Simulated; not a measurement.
The calculation used an electronic-structure code, DFT PBE, scalar-relativistic, plane waves, PAW. All cells share a 420 eV cutoff and Γ-centred k meshes spaced at most about 0.3 Å⁻¹ (about 0.25 or finer for metals, 2π included). No spin polarisation.

All energies are static (0 K, no zero-point motion).

Problem. Order these relaxed structures of NbAl2N3 by energy, lowest first, with the energy over the lowest of them.
A.

```
Al Nb N
1.0
     5.03407   -2.89244    0.00000
     5.03407    2.89244    0.00000
     0.00000    0.00000    4.64935
Al Nb N
4 2 6
Direct
  0.82708 0.51574 0.49381
  0.51574 0.82708 0.99381
  0.48426 0.17292 0.49381
  0.17292 0.48426 0.99381
  0.85268 0.14732 0.93619
  0.14732 0.85268 0.43619
  0.84123 0.51557 0.90351
  0.48443 0.15877 0.90351
  0.21719 0.78281 0.92746
  0.51557 0.84123 0.40351
  0.15877 0.48443 0.40351
  0.78281 0.21719 0.42746
```

B.

```
Al Nb N
1.0
    -1.44615    2.12668    4.59946
     1.44615   -2.12668    4.59946
     1.44615    2.12668   -4.59946
Al Nb N
2 1 3
Direct
  0.66943 0.66943 0.00000
  0.33057 0.33057 0.00000
  0.00000 0.00000 0.00000
  0.81452 0.31452 0.50000
  0.18548 0.68548 0.50000
  0.50000 0.00000 0.50000
```

C.

```
Al Nb N
1.0
     2.90381    0.00000    0.00000
    -1.45190    2.51477    0.00000
     0.00000    0.00000    7.59012
Al Nb N
2 1 3
Direct
  0.66667 0.33333 0.65513
  0.33333 0.66667 0.34487
  0.00000 0.00000 0.00000
  0.66667 0.33333 0.19599
  0.33333 0.66667 0.80401
  0.00000 0.00000 0.50000
```

Solution. C (0 meV/atom), A (129 meV/atom), B (166 meV/atom). Forms: C P-3m1; A Cmc2_1; B Immm. Counting N atoms around Al and Nb (those within 1.25 times the shortest such distance or 1.15 times the sum of covalent radii; a plus sign parts nearer from farther groups): C has Nb 6, Al 6; A has Nb 3+2, Al 4; B has Nb 6, Al 6. All come from invented guesses.

Cells relaxed within their symmetry can be saddle points. Some structure types and database cells were kept out of the candidates from the start, so a known form may be missing.
